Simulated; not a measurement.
# SrGaSnH: a short molecular-dynamics run

A trajectory of SrGaSnH, a distorted structure with 4 atoms that was not relaxed first: 60 steps of 0.5 fs under a Langevin thermostat and barostat at 600 K and 1 GPa.

Method: DFT PBE, plane waves, PAW, scalar-relativistic, no spin polarisation.

The cell holds 4 atoms (GaHSnSr): a = 4.479 Å, b = 4.477 Å, c = 5.186 Å, α = 90.09°, β = 89.90°, γ = 119.98°.

Structure file:

```xyz
4
Lattice="4.4791 0.0015 0.0038 -2.2383 3.8771 -0.0033 0.0044 -0.0019 5.1864" Properties=species:S:1:pos:R:3 pbc="T T T"
Sr    2.2103    3.8227    5.1529
Sn    0.1086    2.6883    2.2335
H     2.2708    1.2770    4.8361
Ga    2.1075    1.4877    3.0575
```

The structure above is the start of the run; the results belong to its end.

```
                              quantity                                     value
                                length                        60 steps of 0.5 fs
      temperature, first and last step                             450 and 475 K
              temperature, second half             mean 537 K, from 387 to 640 K
         potential energy, second half               -17 meV/atom from the start
largest change of the conserved energy                             0.06 meV/atom
           volume, first and last step                   22.52 and 23.19 Å³/atom
 mean square displacement, second half  H 0.058, Ga 0.016, Sr 0.009, Sn 0.000 Å²
```

Against a set 600 K the second half averages 537 K with a spread of 67 K (in equilibrium 4 atoms would scatter by about 245 K, over a far longer run). The conserved energy strays from its start by at most 0.06 meV/atom, under 0.1 % of the mean kinetic energy, which is good for a step of 0.5 fs. No atom gets farther than 0.28 Å from its start, with the drift of the whole removed, against a typical distance of 2.1 Å between sites at the start. The volume changes by +3.0 % from first to last step. A run of 30 fs with 4 atoms shows the motion but fixes no equilibrium value. The nuclei move classically, without zero-point motion, which matters most for hydrogen.

Q: Write an input and a launch command for the first run that leads to these results.

One input that does so (others would too):

Input file input.yaml:

```yaml
crystal:
  lattice:
    - [4.479123, 0.001501, 0.00378]
    - [-2.238262, 3.877098, -0.003325]
    - [0.004378, -0.001919, 5.186401]
  atoms:
    - { symbol: Sr, position: [0.985249, 0.986086, 0.993456] }
    - { symbol: Sn, position: [0.370339, 0.693445, 0.430811] }
    - { symbol: H, position: [0.670758, 0.329564, 0.932173] }
    - { symbol: Ga, position: [0.661699, 0.38376, 0.589278] }
kpoints:
  mp_grid: { grid: [4, 4, 3] }
magnetization:
  spin_polarized: false
scf:
  occupations: { method: fermi_dirac, width: 0.05 }
hamiltonian:
  pseudopotentials: { kind: paw }
  xc: pbe
basis:
  ecutwfc: 420
md:
  timestep: 0.5
  n_steps: 60
  ensemble: npt_langevin
  temperature: 600.0
  initial_velocities: maxwell_boltzmann
  seed: 56758
  pressure: 1.0
```

Run with:

```bash
$ dft run input.yaml --threads 2 --pin off --max-ram 2560MiB --backend cpu --events-out ev --progress --plain --runs-dir out
```

Run time: the run behind this (4 atoms in its input) took 2.3 min (wall time) on 2 threads (processor not recorded). The program was a development build.
